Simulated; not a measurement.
**Na₂MoO₄: 23Na nuclear quadrupole resonance**

Cell: a COD entry, ions relaxed with PBE at fixed cell.

```cif
data_Na2MoO4
_symmetry_space_group_name_H-M 'Fd-3m:1'
_symmetry_Int_Tables_number 227
_cell_length_a 9.1089
_cell_length_b 9.1089
_cell_length_c 9.1089
_cell_angle_alpha 90.000
_cell_angle_beta 90.000
_cell_angle_gamma 90.000
loop_
_atom_site_label
_atom_site_type_symbol
_atom_site_symmetry_multiplicity
_atom_site_Wyckoff_symbol
_atom_site_fract_x
_atom_site_fract_y
_atom_site_fract_z
Na Na 16 c 0.6250 0.6250 0.1250
Mo Mo 8 b 0.0000 0.0000 0.5000
O O 32 e 0.8871 0.8871 0.3871
```

One atom of each set is listed; the run and its k-mesh use a cell of 14 atoms with edges of 6.44, 6.44, 6.44 Å.

Method: Kohn–Sham DFT, r2SCAN, plane waves and PAW, scalar-relativistic, 500 eV cutoff, Γ-centred 4×4×4 k-points, Fermi–Dirac smearing 0.02 eV.

23Na: I = 3/2, Q = 104.0 mb (year-2017 value). Static lattice, zero field.

Question: At which frequencies do the 23Na NQR lines lie?

Answer: For I = 3/2 there is one line, ν = (|C_Q|/2)(1 + η²/3)^½.

```csv
site,atoms,V_zz (10²¹ V/m²),C_Q (MHz),η,line frequencies (MHz)
Na,4,1.00,2.51,0.00,1.26
```

An axis of threefold or higher order runs through Na, so V_zz lies along it and η is zero.

The largest force is 0.3 eV/Å, so the atoms aren't at the calculated equilibrium and relaxing them would move these values.

The run behind this (14 atoms in its input) took 17 s of wall time on one thread of Intel Xeon Platinum 8375C (Ice Lake). The command was `dft run input.yaml --threads 1 --pin off --max-ram 2560MiB --backend cpu --events-out ev --progress --plain --runs-dir out`. The host was shared, so the time is rough. The program was a development build.
